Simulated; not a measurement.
All numbers below come from DFT PBE, scalar-relativistic, plane waves, PAW. Settings: cutoff 420 eV, Γ-centred meshes spaced at most about 0.3 Å⁻¹ (2π included), Gaussian smearing. No spin polarisation.

Temperature and zero-point effects are left out.

Compare these two cells of SiGe₃O₈, each relaxed at this level.

A. Space group P-4m2 (No. 115), tetragonal, a = 5.556 Å, c = 7.885 Å. Si has 4 O at 1.62 Å; Ge on a site of symmetry -4m2 is surrounded by 4 O at 1.73 Å; Ge on a site of symmetry 2mm has 4 O at 1.73–1.74 Å; around O on its first site lie 1 Si at 1.62 Å and 1 Ge at 1.74 Å; O on its second site has 2 Ge at 1.73 Å.

B. Space group P-4 (No. 81), tetragonal, a = 5.073 Å, c = 7.587 Å. Si has 4 O at 1.64 Å; Ge on a site of symmetry 2 has 4 O at 1.76–1.77 Å; Ge on a site of symmetry -4 is surrounded by 4 O at 1.76 Å; O on its first site is surrounded by 2 Ge at 1.76–1.77 Å; around O on its second site lie 1 Si at 1.64 Å and 1 Ge at 1.76 Å.

Problem. Which would you expect to be lower, and how large is the difference?

Solution. B is lower, by 102 meV/atom. A has space group P-4m2 (No. 115), 20.3 Å³/atom and a gap of 3.17 eV on its mesh; B has space group P-4 (No. 81), 16.3 Å³/atom and a gap of 3.96 eV. The denser one is the lower, and pressure would at first widen the difference. Both come from invented guesses. Shaken at random and relaxed again, B came back.

Kohn–Sham gaps at this level usually fall short of measured ones. Cells without such a test can be saddle points.
